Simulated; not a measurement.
# Boltzmann transport of V$_{2}$SeO at constant τ

These are results of an electronic-structure code, DFT PBE, scalar-relativistic, plane waves, PAW, not measurements. Cutoff 420 eV, 12×12×10 k-points (Γ-centred), Gaussian smearing of 0.20 eV. Collinear spin, site moments -2.0, 2.2, 0.0, 0.0 μB.

The cell, relaxed at this level:
```xyz
4
Lattice="3.4618 0.0000 0.0000 0.0000 3.4618 0.0000 0.0000 0.0000 4.8591" Properties=species:S:1:pos:R:3 pbc="T T T"
V     0.0000    0.0000    2.4296
V     1.7309    1.7309    0.0000
Se    1.7309    1.7309    2.4296
O     0.0000    0.0000    0.0000
```

The cell was built by swapping an element in a database structure (itself possibly hypothetical) and relaxing; it need not be the stable form of this composition. In a metal these results depend on the k mesh and the smearing. A semilocal functional can close a gap that the real compound has.

Constant relaxation time and rigid bands. The levels are interpolated over the whole zone and filled by a Fermi function at the stated temperature, with the chemical potential set by the electron count. Seebeck coefficients of a few μV/K are small differences and uncertain even in sign.

Question: Give the Drude plasma energies, the density of states at the chemical potential and σ/τ at 300 K.

Answer:
```json
{"Plasma energy xx, yy, zz": "3.15, 3.15, 2.36 eV", "Density of states (thermally broadened)": "3.80 states/eV/cell", "Conductivity over τ, xx, yy, zz": "2.0, 2.0, 1.1 ×10²⁰ (Ω·m·s)⁻¹"}
```

Question: And the Seebeck coefficient (μV/K)?

Answer:
```json
{"T (K)": "300", "Sxx": "3.9", "Syy": "3.9", "Szz": "-25.4"}
{"T (K)": "600", "Sxx": "1.5", "Syy": "1.5", "Szz": "-38.8"}
{"T (K)": "900", "Sxx": "-3.1", "Syy": "-3.1", "Szz": "-40.2"}
```

Cost: 4 timed runs behind this took 4.7 s to 9.6 min of wall time each, on one thread (processor not recorded). The program was a development build.
